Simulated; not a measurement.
SnS built on the zincblende prototype was put through the program (plane waves). The cell was relaxed beforehand with r2SCAN.

The cell:
```
CELL_PARAMETERS angstrom
0.00000 3.24013 3.24013
3.24013 0.00000 3.24013
3.24013 3.24013 0.00000
ATOMIC_POSITIONS crystal
Sn 0.00000 0.00000 0.00000
S 0.25000 0.25000 0.25000
```

The output, standing remarks left out:
```
scf.n_extra_bands = 4 over 10 filled bands (N_el = 20.0): the run solves 14 bands
Pseudopotential: Sn, paw, valence charge 14, recommended cutoff 420 eV (normal)
Pseudopotential: S, paw, valence charge 6, recommended cutoff 420 eV (normal)
Functional definition: HSE06
Crystal: 2 atoms, lattice volume = 68.033 Å³
Basis set: ecut = 420 eV, 1363 PW (Γ)
Bands: 14, of which v1, the nominal top of the filled ones, is band 10 counted from 1 (9 counted from 0)
Symmetry: 24 space group operations
Space group: F-43m (ITA 216)
k-points: 16 of 216 (time reversal used)
Exchange kernel: α = 0.2500, screened, ω = 0.2079 Å⁻¹, Wigner–Seitz truncation, v(0) = 1046.9008 eV·Å³, q-mesh 6×6×6
preconditioner: auto → none  [insulator: Δε(μ)=0.660 eV  σ=0.020 eV  ℏωp=14.2 eV]
hybrid outer 1: dexx = +5.203e-3 eV, tail = 4.41e-5 eV
hybrid outer 2: dexx = +8.606e-7 eV, tail = 2.22e-8 eV, Δε = 3.38e-3 eV
NSCF: frozen V_eff on 8 k-points
Free energy (F): -6931.027219 eV
Fermi energy:    5.072802 eV
--- Per-component energies (eV) ---
  E_band       = -202.563760
  E_kinetic    = 289.223785
  E_local      = -1417.220008
  E_nonlocal   = -5.513078
  E_hartree    = 750.139216
  E_xc         = -378.593013
  E_vxc        = -146.716892
  E_exx        = -47.077683
  E_paw        = -4790.667680
  E_vpaw       = -328.459803
  E_ewald      = -1331.484282
  E_core_change = 0.165524
--- Forces (eV/Å), atoms counted from 1 ---
  atom   1  Sn      0.00000      0.00000      0.00000
  atom   2  S       0.00000      0.00000      0.00000
--- Stress (GPa, compression-positive) ---
        0.234607       0.000000       0.000000
        0.000000       0.234607       0.000000
        0.000000       0.000000       0.234607
  P = ⅓ Tr σ = 0.2346 GPa (2.346 kbar)
--- Band table (eV; the first three rows and the last of 16) ---
  k-point 0: bands = […, -19.0238, -9.7864, -0.4656, 2.0057, 2.0057, 2.0057, 7.1938, 7.1938, 7.1938, 10.8831]
  k-point 1: bands = […, -19.0237, -9.6504, -1.3028, 1.8550, 1.8550, 2.4898, 7.1193, 7.4629, 7.4629, 11.9159]
  k-point 2: bands = […, -19.0232, -9.3426, -2.5083, 1.5923, 1.5923, 2.7106, 7.8397, 7.8397, 7.9119, 12.2549]
  k-point 15: bands = […, -19.0215, -8.9355, -3.2869, 0.4670, 0.5614, 4.7397, 6.3968, 8.6398, 9.9710, 10.9192]
```

Levels at the listed points, from bands.tsv (eV from the Fermi energy, bands near the gap, counted from 0):
```tsv
# k_distance	band_5	band_6	band_7	band_8	band_9	band_10	band_11	band_12	band_13
# fermi_ev = 5.072817
# [0, 0, 0] at k_distance = 0.000000
# [-0.5, -0.5, 0] at k_distance = 0.969589
# [-0.375, -0.375, 0.25] at k_distance = 1.312390
# [-0.375, 0, 0.375] at k_distance = 1.906139
# [0, 0, 0.5] at k_distance = 2.499889
# [-0.5, -0.25, 0.25] at k_distance = 3.185491
# [0.25, -0.5, -0.25] at k_distance = 4.999426
# [0, 0.5, 0.5] at k_distance = 6.998284
# levels_relative_to = fermi_ev
0.000	-14.859	-5.538	-3.067	-3.067	-3.067	2.121	2.121	2.121	5.810
0.970	-14.013	-8.400	-4.345	-4.345	-0.829	0.305	5.137	5.137	5.957
1.312	-14.029	-8.330	-4.841	-4.124	-0.638	1.526	4.077	4.381	5.717
1.906	-14.029	-8.330	-4.841	-4.124	-0.638	1.526	4.077	4.381	5.717
2.500	-14.238	-8.106	-3.597	-3.597	-2.411	2.864	2.864	3.642	7.252
3.185	-14.007	-8.346	-4.684	-4.562	-0.165	2.356	2.397	4.792	5.823
4.999	-14.007	-8.346	-4.684	-4.562	-0.165	2.356	2.397	4.792	5.823
6.998	-14.013	-8.400	-4.345	-4.345	-0.829	0.305	5.137	5.137	5.957
```
In order the rows are Γ, X, U, K, L, W, W, X.

Question: Which of these blocks stood in the input: relax, gw, phonons, dielectric, magnetization (spin_orbit)?

Answer: None of them. A single point prints forces and stress when the output block asks for them.

Question: Which k mesh was typed?

Answer: 6×6×6, Γ-centred.

Question: How were the bands filled?

Answer: With smearing of width σ = 0.02 eV (Fermi-Dirac in this run).

Run as `dft run input.yaml --threads 2 --pin off --max-ram 2211MiB --backend cpu --events-out ev --progress --plain --runs-dir out`. It took 62 s on 2 threads of Arm Neoverse V2 (shared host), load about 0.3 per core; peak host memory 1.7 GiB.

No spin polarisation. The prototype was imposed, so other structures may be more stable.

Spin-orbit coupling is left out.

The stress of a hybrid is loosely converged in these runs.
